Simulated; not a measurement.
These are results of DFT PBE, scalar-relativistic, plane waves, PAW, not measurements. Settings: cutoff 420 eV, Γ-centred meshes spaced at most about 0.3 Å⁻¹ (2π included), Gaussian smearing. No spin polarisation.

Temperature and zero-point effects are left out.

Task: Which of these relaxed structures of Mg3BeTe4 is the lowest in energy?
A.

```cif
data_structure
_symmetry_space_group_name_H-M 'Pmn2_1'
_symmetry_Int_Tables_number 31
_cell_length_a 8.9038
_cell_length_b 7.7023
_cell_length_c 7.2758
_cell_angle_alpha 90.000
_cell_angle_beta 90.000
_cell_angle_gamma 90.000
_cell_volume 498.97
loop_
_atom_site_label
_atom_site_type_symbol
_atom_site_symmetry_multiplicity
_atom_site_Wyckoff_symbol
_atom_site_fract_x
_atom_site_fract_y
_atom_site_fract_z
_atom_site_occupancy
Mg1 Mg 4 b 0.25238 0.67064 0.49939 1
Mg2 Mg 2 a 0.00000 0.15635 0.49662 1
Be1 Be 2 a 0.00000 0.82969 0.99910 1
Te1 Te 2 a 0.00000 0.82397 0.33876 1
Te2 Te 2 a 0.00000 0.13179 0.88450 1
Te3 Te 4 b 0.27131 0.32136 0.38611 1
```

B.

```cif
data_structure
_symmetry_space_group_name_H-M 'P-43m'
_symmetry_Int_Tables_number 215
_cell_length_a 6.6212
_cell_length_b 6.6212
_cell_length_c 6.6212
_cell_angle_alpha 90.000
_cell_angle_beta 90.000
_cell_angle_gamma 90.000
_cell_volume 290.28
loop_
_atom_site_label
_atom_site_type_symbol
_atom_site_symmetry_multiplicity
_atom_site_Wyckoff_symbol
_atom_site_fract_x
_atom_site_fract_y
_atom_site_fract_z
_atom_site_occupancy
Mg1 Mg 3 d 0.50000 0.00000 0.00000 1
Be1 Be 1 a 0.00000 0.00000 0.00000 1
Te1 Te 4 e 0.22562 0.22562 0.22562 1
```

C.

```cif
data_structure
_symmetry_space_group_name_H-M 'P3m1'
_symmetry_Int_Tables_number 156
_cell_length_a 4.2083
_cell_length_b 4.2083
_cell_length_c 13.7758
_cell_angle_alpha 90.000
_cell_angle_beta 90.000
_cell_angle_gamma 120.000
_cell_volume 211.28
loop_
_atom_site_label
_atom_site_type_symbol
_atom_site_symmetry_multiplicity
_atom_site_Wyckoff_symbol
_atom_site_fract_x
_atom_site_fract_y
_atom_site_fract_z
_atom_site_occupancy
Mg1 Mg 1 c 0.66667 0.33333 0.13576 1
Mg2 Mg 1 c 0.66667 0.33333 0.64260 1
Mg3 Mg 1 c 0.66667 0.33333 0.38824 1
Be1 Be 1 a 0.00000 0.00000 0.91385 1
Te1 Te 1 a 0.00000 0.00000 0.74431 1
Te2 Te 1 b 0.33333 0.66667 0.98253 1
Te3 Te 1 b 0.33333 0.66667 0.49989 1
Te4 Te 1 a 0.00000 0.00000 0.24682 1
```

Result: A. The next of these, B, lies 64 meV/atom higher. Forms: A Pmn2_1; B P-43m; C P3m1. Counting Te atoms around Be and Mg (those within 1.25 times the shortest such distance or 1.15 times the sum of covalent radii; a plus sign parts nearer from farther groups; a slash parts the counts of unlike sites): A has Mg 4, Be 4; B has Mg 4, Be 4; C has Mg 3+3/6, Be 1+3. All come from invented guesses.

These runs have no spin–orbit coupling, which can matter for Te. Cells relaxed within their symmetry can be saddle points. Some types were kept out of the candidates beforehand, so the set may lack a known form.
